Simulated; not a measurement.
perovskite-structured LaTiO₃

The computed numbers are results of PBE+U (U_eff = 3 eV on Ti 3d), scalar-relativistic (collinear spin) in a plane-wave PAW code at 420 eV, 4×4×4 k-mesh, Gaussian smearing of 0.05 eV; PAW files: the program's generated set soft_2.

```
La Ti O
1.0
     3.99437    0.00000    0.00000
     0.00000    3.99437    0.00000
     0.00000    0.00000    3.99437
La Ti O
1 1 3
Direct
  0.00000 0.00000 0.00000
  0.50000 0.50000 0.50000
  0.00000 0.50000 0.50000
  0.50000 0.50000 0.00000
  0.50000 0.00000 0.50000
```

The start was a prototype's sites filled with these elements; the Crystallography Open Database holds the compound in this structure. The ideal cubic cell shuts out tilts of the octahedra, which such structures often take.

Starting moments: Ti 0.7 μB on each such atom, all parallel.

The open shells were started in several ways at this geometry.

Problem. Which starts reach the lowest state found, and how high do the others end?
- carried from the relaxation
- from atoms, symmetry kept, no search for lower states
- from atoms, default search
- from atoms, wider search

Solution. 
```tsv
start	above the lowest (meV/atom)	gap on the mesh (eV)	P (GPa)	largest spin moment (μB)	natural occupations	electrons by representation
carried from the relaxation	0.0	metal	-0.2	0.59	La1 up: 0.01 0.01 0.02 0.02 0.03 0.03 0.05; La1 down: 0.01 0.01 0.01 0.01 0.02 0.02 0.02; Ti2 up: 0.15 0.15 0.24 0.24 0.82; Ti2 down: 0.09 0.11 0.11 0.23 0.23	–
from atoms, symmetry kept, no search for lower states	19.7	metal	-2.4	0.55	La1 up: 0.01 0.01 0.01 0.03 0.03 0.03 0.08; La1 down: 0.01 0.01 0.01 0.01 0.02 0.02 0.02; Ti2 up: 0.24 0.24 0.38 0.38 0.38; Ti2 down: 0.10 0.10 0.10 0.23 0.23	–
from atoms, default search	0.0	metal	-0.2	0.59	La1 up: 0.01 0.01 0.02 0.02 0.03 0.03 0.05; La1 down: 0.01 0.01 0.01 0.01 0.02 0.02 0.02; Ti2 up: 0.15 0.15 0.24 0.24 0.82; Ti2 down: 0.09 0.11 0.11 0.23 0.23	–
from atoms, wider search	0.0	metal	-0.2	0.59	La1 up: 0.01 0.01 0.02 0.02 0.03 0.03 0.05; La1 down: 0.01 0.01 0.01 0.01 0.02 0.02 0.02; Ti2 up: 0.15 0.15 0.24 0.24 0.82; Ti2 down: 0.09 0.11 0.11 0.23 0.23	–
```

3 of 4 starts end within 2 meV/atom of the lowest state.

Of the lowest state: With a Hubbard U or exact exchange the result depends on the state in which the open shell ends, and a lower one can't be excluded. Scalar-relativistic only: spin–orbit splittings of the heavy atoms' levels are missing. The order of the orbitals lowers the symmetry, along an axis that is one of several equivalent ones. Site moments are of spin, integrated over atomic spheres. The k-mesh is coarse, so small energy differences aren't converged.

Run times: 5 of the runs behind this (inputs of 5 atoms) took 7.2 to 76 s of wall time each (median 60 s), on 4 threads of AMD EPYC (Zen 3). Launch command: `dft run input.yaml --threads 4 --pin off --max-ram 8192MiB --backend cpu --events-out ev --progress --plain --runs-dir out`. The hosts were shared, so the times are rough. The program was a development build.
